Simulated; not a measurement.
**BrF$_{3}$, a known structure type with other elements, at an estimated volume**

```yaml
crystal:
  lattice:
    - [8.99867, 0.00000, 0.00000]
    - [0.00000, 6.21336, 0.00000]
    - [0.00000, 0.00000, 4.61156]
  atoms:
    - { symbol: Br, position: [0.15820, 0.25000, 0.37900] }
    - { symbol: Br, position: [0.34180, 0.75000, 0.87900] }
    - { symbol: Br, position: [0.65820, 0.25000, 0.12100] }
    - { symbol: Br, position: [0.84180, 0.75000, 0.62100] }
    - { symbol: F, position: [0.04220, 0.25000, 0.10100] }
    - { symbol: F, position: [0.45780, 0.75000, 0.60100] }
    - { symbol: F, position: [0.54220, 0.25000, 0.39900] }
    - { symbol: F, position: [0.95780, 0.75000, 0.89900] }
    - { symbol: F, position: [0.15170, 0.53150, 0.36340] }
    - { symbol: F, position: [0.34830, 0.46850, 0.86340] }
    - { symbol: F, position: [0.65170, 0.96850, 0.13660] }
    - { symbol: F, position: [0.84830, 0.03150, 0.63660] }
    - { symbol: F, position: [0.84830, 0.46850, 0.63660] }
    - { symbol: F, position: [0.65170, 0.53150, 0.13660] }
    - { symbol: F, position: [0.34830, 0.03150, 0.86340] }
    - { symbol: F, position: [0.15170, 0.96850, 0.36340] }
```

The numbers come from plane-wave PAW DFT: r2SCAN, no spin polarisation, 500 eV, 3×4×6 Γ-centred k points, cold occupations (width 0.1611 eV). Nothing was relaxed.

(1) Is it stable against the elements?

(2) Which orbitals make up the band edges?

(3) Metal or insulator? Give the gap.

(4) Where is the largest force?

(5) Give the Bader charges.

Origin: a known structure type with other elements, at an estimated volume, so it need not be a known compound. Caveats: an odd or shifted mesh can miss the band edges, so this level's true gap may be smaller; atoms or cell far from equilibrium; wide smearing.

Results:

(1) -0.81 eV an atom against the elements' usual phases (free molecules for gases, crystals otherwise, with no correction for O₂ or N₂), so it is bound against them; other compounds may still compete. Relaxing would lower it.

(2) Within 0.7 eV of the edges, the states project mainly on Br p (59 %) and F p (40 %) below the gap and on Br p (56 %) and F p (30 %) above it.

(3) The gap on the k mesh is 3.37 eV; the mesh may miss the band edges, so the true gap of this level can be smaller.

(4) The largest is on Br1 (and as large on other atoms): 3.68 eV/Å, components (2.32, 0.00, 2.85). It makes 180° with the line to a nearest neighbour, F5 at 1.65 Å, pointing away from it.

(5) Bader charges in e: Br +1.74, F -0.61 to -0.52. In the mean Br gives up most and F takes most.

The run behind this (16 atoms in its input) took 2 min (wall time) on one thread (processor not recorded). The program was a development build.
